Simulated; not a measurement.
Theory: DFT PBE, scalar-relativistic, plane waves, PAW. All cells share a 420 eV cutoff and Γ-centred k meshes spaced about 0.3 Å⁻¹ or finer (0.25 for metals, 2π included). These runs have no spin polarisation.

These are static total energies at zero pressure.

Two forms of Mg2Ti2O3 were relaxed alike.

A.

```xyz
7
Lattice="2.9528 0.0000 0.0000 -1.4764 2.5572 0.0000 0.0000 0.0000 10.1536" Properties=species:S:1:pos:R:3 pbc="T T T"
Mg    0.0000    1.7048    1.3078
Mg    1.4764    0.8524    8.8458
Ti    1.4764    0.8524    3.9828
Ti    0.0000    1.7048    6.1708
O     0.0000    0.0000    2.5999
O     0.0000    0.0000    7.5537
O     0.0000    0.0000    0.0000
```

B.

```xyz
7
Lattice="1.4714 0.8495 10.0295 -1.4714 0.8495 10.0295 0.0000 -1.6990 10.0295" Properties=species:S:1:pos:R:3 pbc="T T T"
Mg    0.0000    0.0000   18.8213
Mg    0.0000    0.0000   11.2672
Ti    0.0000    0.0000   26.2089
Ti    0.0000    0.0000    3.8796
O     0.0000    0.0000    7.5794
O     0.0000    0.0000   22.5091
O     0.0000    0.0000    0.0000
```

Task: Which form is favoured at zero pressure, and by what margin per atom?

Result: B is lower, by 87 meV/atom. A has space group P-3m1 (No. 164), 11.0 Å³/atom and no gap on its mesh; B has space group R-3m (No. 166), 10.7 Å³/atom and no gap. Counting O atoms around Mg and Ti (those within 1.25 times the shortest such distance or 1.15 times the sum of covalent radii), A and B both have Mg 6, Ti 3. Both come from trial cells of a structure search.

Trial moments fell under 0.15 μB along the way in P-3m1 and R-3m; another start might hold them. With atoms moved at random, A and B came back.

Wall times, where recorded: PBE cell relaxation (4 runs, 7 atoms), 21 to 74 s each on one thread; PBE phonon run, 15 min on 3 threads. They ran on Intel Xeon 6975P-C (Granite Rapids). Launch command of the longest: `dft run input.yaml --threads 3 --pin off --max-ram 7680MiB --backend cpu --events-out ev --progress --plain --runs-dir out`. Each time covers all that its run computed. The hosts were shared, so the times are rough. The program was a development build.
